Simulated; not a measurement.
# Notes on HgPO₅

```xyz
14
Lattice="4.4185 0.0000 0.0000 0.0989 7.7353 0.0000 0.0000 0.0000 12.1924" Properties=species:S:1:pos:R:3 pbc="T T T"
Hg    0.1858    1.3788    0.4792
Hg    2.4012    6.4364    2.7999
P     2.3718    2.0962    2.7343
P     0.2084    5.6608    0.4810
O     1.5598    1.2686    3.5169
O     3.7196    6.9690    4.2603
O     3.0244    0.8617    1.8133
O     0.9309    6.8486    1.2599
O     3.2819    3.0219    3.6730
O     3.7147    4.8350    1.2929
O     1.3721    3.1747    1.8818
O     1.0596    4.9823    4.1620
O     2.4306    3.9914    0.4344
O     0.1056    4.0046    2.6775
```

The numbers come from plane-wave PAW DFT: RPBE, no spin polarisation, 420 eV, 4×3×1 (shifted by 0.5, 0.5, 0 steps) k points, fermi-dirac occupations (width 0.061 eV). Nothing was relaxed.

Electronic structure: It is a metal, with about 13 states/eV a cell as the mean within 0.25 eV of the Fermi level, mostly O p (87 %).
Formation energy: 0.42 eV an atom against the elements' usual phases (free molecules for gases, crystals otherwise, with no correction for O₂ or N₂), so at this geometry it isn't bound against them. Relaxing would lower it.
Forces: The largest is on O5: 7.69 eV/Å, components (-4.84, -3.58, 4.79). It makes 171° with the line to a nearest neighbour, P3 at 1.40 Å, pointing away from it.
Charges: Bader charges in e: Hg +0.77 to +1.12, P +2.07 to +3.55, O -1.34 to +0.03. In the mean P gives up most and O takes most.

Origin: a slab in vacuum, so it need not be a known compound. Caveats: the exchange-correlation potential is rough where the density is thin; many states at the Fermi level without spin polarisation, so a magnetic state may lie lower; the k mesh is coarse if the cell is a metal; atoms or cell far from equilibrium; forces of this functional can be a tenth off on these datasets; stress is the mean over slab and vacuum.

Cost: the run behind this (14 atoms in its input) needed 2.2 min of wall time on 2 threads (processor not recorded). The program was a development build.
